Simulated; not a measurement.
Method: DFT PBE, scalar-relativistic, plane waves, PAW. All cells share a 420 eV cutoff and Γ-centred k meshes spaced at most about 0.3 Å⁻¹ (about 0.25 or finer for metals, 2π included). No spin polarisation.

Temperature and zero-point effects are left out.

Compare these two cells of SrHf, each relaxed at this level.

A.

```
Sr Hf
1.0
     1.70185    0.98256    6.05786
    -1.70185    0.98256    6.05786
     0.00000   -1.96513    6.05786
Sr Hf
1 1
Direct
  0.00000 0.00000 0.00000
  0.50000 0.50000 0.50000
```

B.

```
Sr Hf
1.0
     3.99675    0.00000    0.00000
     0.00000    3.99675    0.00000
     0.00000    0.00000    3.99675
Sr Hf
1 1
Direct
  0.00000 0.00000 0.00000
  0.50000 0.50000 0.50000
```

**Question.** Which would you expect to be lower, and how large is the difference?

**Answer.** A is lower, by 265 meV/atom. A has the CuPt (L1_1) type, space group R-3m (No. 166), 30.4 Å³/atom and no gap on its mesh; B has the caesium chloride type, space group Pm-3m (No. 221), 31.9 Å³/atom and no gap. Counting all near atoms (those within 1.25 times the shortest distance at each site; a plus sign parts nearer from farther groups), A has Sr 12, Hf 12 and B has Sr 8+6, Hf 8+6. The denser one is the lower, and pressure would at first widen the difference. Even the lower one lies +0.75 eV/atom against the reference forms of the elements (uncorrected), so neither is stable at this level. In A, Sr is surrounded by 6 Sr at 3.40 Å and 6 Hf at 3.61 Å; Hf is surrounded by 6 Hf at 3.40 Å and 6 Sr at 3.61 Å. In B, Sr has 8 Hf at 3.46 Å and 6 Sr at 4.00 Å; around Hf lie 8 Sr at 3.46 Å and 6 Hf at 4.00 Å. Both come from invented guesses.

Spin–orbit coupling, which can matter for Hf, is left out. Cells relaxed within their symmetry can be saddle points.
